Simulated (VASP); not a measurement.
# CO: screened Coulomb integrals of an active space by constrained RPA: how much room the molecule needs

CO, molecule in box, 2 atoms in the cell. PBE, constrained RPA for the effective Coulomb interaction; PAW potentials C_GW, O_GW (PBE set).

| Room added around the molecule (Å) | Empty bands asked for | Screened Coulomb integral, mean over all pairs of target states (eV) | Bare Coulomb integral, mean over all pairs (eV) |
|---|---|---|---|
| 5 | 52 | 10.44 | 13.39 |
| 7 | 131 | 10.47 | 12.99 |
| 9 | 264 | ? | ? |
| 11 | 467 | 10.36 | 12.79 |

What would be expected in the open row?

Answer: Screened Coulomb integral, mean over all pairs of target states (eV): 10.40, Bare Coulomb integral, mean over all pairs (eV): 12.85.

Limits: rows 3, 4: bands 6 and 7 have equal energies, and equal levels are mixed arbitrarily, so single integrals with them aren't fixed.

## Input of the first row

INCAR.step1:
```
ALGO = Normal ; EDIFF = 1E-7
ENCUT = 420 ; GGA = PE
ISMEAR = -1 ; LASPH = T
LCHARG = F ; LWAVE = T
NELM = 150 ; PREC = Accurate
SIGMA = 0.02
```

INCAR.step2, as INCAR.step1 but for:
```
- NELM = 150
+ LOPTICS = T
+ NBANDS = 57
+ NELM = 40
+ NELMIN = 12
```

INCAR.step3:
```
ALGO = CRPA ; ENCUT = 420
ENCUTGW = 80 ; GGA = PE
ISMEAR = -1 ; LASPH = T
LCHARG = F ; LOCALIZED_BASIS = BLOCH
LWAVE = F ; NBANDS = 64
NCRPA_BANDS = 5 6 7 ; NTARGET_STATES = 5 6 7
PREC = Accurate ; PRECFOCK = Fast
SIGMA = 0.02
```

KPOINTS:
```
k-points
0
Gamma
  1 1 1
```

POSCAR:
```
CO
1.0
    5.9600000000      0.0000000000      0.0000000000
    0.0000000000      5.3100000000      0.0000000000
    0.0000000000      0.0000000000      5.4900000000
C O
1 1
Direct
    0.5805201300      0.4707909600      0.5450273200
    0.4194798700      0.5292090400      0.4549726800
```

Commands (each step's output is kept before the next begins):
```
cat potpaw_PBE.64/C_GW/POTCAR potpaw_PBE.64/O_GW/POTCAR > POTCAR
cp INCAR.step1 INCAR
mpirun -np 8 vasp_std > vasp.out
cp INCAR.step2 INCAR
mpirun -np 8 vasp_std > vasp.out
cp INCAR.step3 INCAR
mpirun -np 8 vasp_std > vasp.out
```

VASP 6.6.1 took 5.5 s on 8 cores (Intel Xeon Platinum 8488C (Sapphire Rapids)), a shared host.
